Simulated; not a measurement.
A trial structure of Mg2ZnO3 was built thus: species swapped into a database cell of Ca2H3Br (P-3m1, No. 164), with Mg on the Ca sites, O on the H sites and Zn on the Br sites. Lengths were set from tabulated atomic sizes, so they are only a guess.

```yaml
crystal:
  lattice:
    - [3.49380, 0.00000, 0.00000]
    - [-1.74690, 3.02572, 0.00000]
    - [0.00000, 0.00000, 6.13508]
  atoms:
    - { symbol: Mg, position: [0.66667, 0.33333, 0.18576] }
    - { symbol: Mg, position: [0.33333, 0.66667, 0.81424] }
    - { symbol: Zn, position: [0.00000, 0.00000, 0.50000] }
    - { symbol: O, position: [0.66667, 0.33333, 0.85048] }
    - { symbol: O, position: [0.33333, 0.66667, 0.14952] }
    - { symbol: O, position: [0.00000, 0.00000, 0.00000] }
```

Theory: DFT PBE, scalar-relativistic, plane waves, PAW. Cutoff 420 eV, Gaussian smearing, Γ-centred meshes. Cell and atoms relax first on a coarse mesh, the cell is then made exact in the group found at 0.06 to 0.08 Å, and last on a converged mesh; the steps can't lower the symmetry of their start. No spin polarisation.

A guess keeps its type if space group and coordination stay and the shape of the cell changes little (axis ratios within about 15 %, angles within 6°); the volume may change.

Question: Does it keep its structure type, or change into something else?

Answer: It doesn't keep its type. The symmetry stays P-3m1 (No. 164). The volume per atom shrinks by 9.3 %, from 10.8 to 9.8 Å³. The shortest distance goes from 2.03 Å (Mg–O) to 2.12 Å (Mg–O). The ratio c/a of the conventional cell changes by a factor of 1.39. Counting neighbours within 15 % of an atom's shortest distance, the start has Mg 7, O 7/12, Zn 14 and the end Mg 6, O 6, Zn 6. In detail, at the end Mg is surrounded by 6 O at 2.12–2.14 Å; Zn is surrounded by 6 O at 2.16 Å; O on a site of symmetry 3m is surrounded by 3 Mg at 2.12 Å and 3 Zn at 2.16 Å; 1 more site not described.

```xyz
6
Lattice="3.0298 0.0000 0.0000 -1.5149 2.6239 0.0000 0.0000 0.0000 7.3953" Properties=species:S:1:pos:R:3 pbc="T T T"
Mg    1.5149    0.8746    1.2264
Mg    0.0000    1.7493    6.1689
Zn    0.0000    0.0000    3.6977
O     1.5149    0.8746    4.9733
O     0.0000    1.7493    2.4220
O     0.0000    0.0000    0.0000
```

The last run used a 12×12×4 mesh (in the run's order of axes) for its 6-atom cell and Gaussian smearing of 0.02 eV. Symmetry constrained the relaxation, so the result can be a saddle point.

In counts of neighbours, a slash parts the counts of unlike sites.

Timing: of two of the runs behind this (PBE cell relaxation; inputs of 6 atoms), the shorter needed 24 s of wall time and the longer 31 s, on one thread of Intel Xeon Platinum 8259CL (Skylake/Cascade Lake). Launch command: `dft run input.yaml --threads 1 --pin off --max-ram 2560MiB --backend cpu --events-out ev --progress --plain --runs-dir out`. The hosts were shared, so the times are rough. The program was a development build.
